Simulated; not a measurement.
**Zone-centre phonons of LiSiP: input and output**

Computed with an electronic-structure code, DFT PBE, scalar-relativistic, plane waves, PAW.

It can be run as:
```bash
dft run input.yaml --threads 1 --pin off --backend cpu --events-out ev --progress --plain --runs-dir out  # memory cap (--max-ram) not shown
```

Input (bare energies are in eV):
```yaml
crystal:
  lattice:
    - [1.7656567748, 1.0194024142, 6.0509724783]
    - [-1.7656567748, 1.0194024142, 6.0509724783]
    - [0.0, -2.0388048284, 6.0509724783]
  atoms:
    - { symbol: Li, position: [0.8667422505, 0.8667422505, 0.8667422505] }
    - { symbol: Si, position: [0.7261472474, 0.7261472474, 0.7261472474] }
    - { symbol: P, position: [-0.0001884979, -0.0001884979, -0.0001884979] }
basis:
  ecutwfc: 420
kpoints:
  mp_grid: { grid: [9, 9, 9] }
hamiltonian:
  xc: pbe
scf:
  occupations: { method: fixed }
output:
  eigenvalues: true
phonons:
  method: dfpt
  dielectric: true
  rigid_motions: translations
  raman: true
  eigenvectors: true
```

Results section of the output:
```
--- Phonons (Γ-DFPT): 6 representative perturbations + reference, on 205 of 729 k-points (Σ response iterations 18) ---
  k mesh reduced under 2 symmetry operations, with k and −k counted as one. Each operation leaves every solved perturbation unchanged. A smaller set is not considered because the run solves the response ...
  ASR residual: 1.002e-4 → 0.000e0 eV/Å²; symmetrization residual: 1.761e-6 eV/Å²
  ASR residual per site (eV/Å²): 8.08e-6 1.51e-5 1.00e-4
  Γ frequencies (cm⁻¹): -117.69 -117.69 0.00 0.00 0.00 430.16 430.16 470.79 498.74
  ε∞ (high-frequency dielectric tensor):
       11.941599    -0.000000     0.000000
       -0.000000    11.941599     0.000000
        0.000000     0.000000     6.238120
  softest optical mode at Γ: -117.69 cm⁻¹; the repairs (sum rule, projections) moved no ω² at Γ by more than (1.22 cm⁻¹)²
  Born effective charges Z* (e; rows j = field, columns β = displacement):
    site 0:
         0.99335    0.00000   -0.00000
         0.00000    0.99335    0.00000
         0.00000    0.00000    1.09071
    site 1:
         0.96944    0.00000    0.00000
         0.00000    0.96944    0.00000
         0.00000    0.00000   -0.00828
    site 2:
        -1.96280    0.00000   -0.00000
         0.00000   -1.96280   -0.00000
        -0.00000   -0.00000   -1.08242
  Z* charge neutrality: 1.424e-2 e pre-enforcement
  solved inside a basis spanned on kpoints, on 12×12×12 k-points, which do not settle them: ε∞ is read to err by 1.3e-1, Z* by 2.4e-2 e (field_mesh: kpoints solves on kpoints); Z* is corrected for what the basis lacks
  Raman tensors (in the event stream and the table raman_tensors.tsv): an entry may err by 4.2e0 Å², one of the second-order susceptibility by 1.1e1 pm/V (basis, points and sum rule); their sum over the sites missed zero by 3.193e-4 Å² ...
  optical modes at Γ without the LO–TO term, one row a degenerate level:
      ω (cm⁻¹) modes IR ((D/Å)²/amu) static Raman (Å⁴/amu) depolarisation
       -117.69      2             7.2283                 6.4037           0.750
        430.16      2             6.6154               815.7940           0.750
        470.79      1             1.0708               437.2530           0.408
        498.74      1             3.7567                63.9458           0.498
  optical modes at Γ + LO–TO along q̂ = [1.0000, 0.0000, 0.0000]:
      ω (cm⁻¹) modes IR ((D/Å)²/amu) static Raman (Å⁴/amu) depolarisation
       -117.69      1             3.6142                 3.2019           0.750
        -66.51      1             3.2850                10.4355           0.750
        430.16      1             3.3077               407.8970           0.750
        441.06      1             3.6369               400.2958           0.750
        470.79      1             1.0708               437.2530           0.408
        498.74      1             3.7567                63.9458           0.498
  optical modes at Γ + LO–TO along q̂ = [0.0000, 1.0000, 0.0000]:
      ω (cm⁻¹) modes IR ((D/Å)²/amu) static Raman (Å⁴/amu) depolarisation
       -117.69      1             3.6142                 3.2019           0.750
        -66.51      1             3.2850                10.4355           0.750
        430.16      1             3.3077               407.8970           0.750
        441.06      1             3.6369               400.2958           0.750
        470.79      1             1.0708               437.2530           0.408
        498.74      1             3.7567                63.9458           0.498
  optical modes at Γ + LO–TO along q̂ = [0.0000, 0.0000, 1.0000]:
      ω (cm⁻¹) modes IR ((D/Å)²/amu) static Raman (Å⁴/amu) depolarisation
       -117.69      2             7.2283                 6.4037           0.750
        430.16      2             6.6154               815.7940           0.750
        474.05      1             0.3062               442.3729           0.385
        520.50      1             4.5213                69.4435           0.735
```

Its imaginary modes show that this cell, built by swapping an element in a database structure, isn't a minimum of the energy. The run warned that the response to a field isn't converged on this k mesh, and the frequencies, which stand on the same mesh, can be rough too.

Negative frequencies stand for imaginary ones: the cell is unstable against these modes.

Time and hardware: the PBE phonon run behind this needed 6.3 min of wall time on one thread (processor not recorded). The program was a development build.
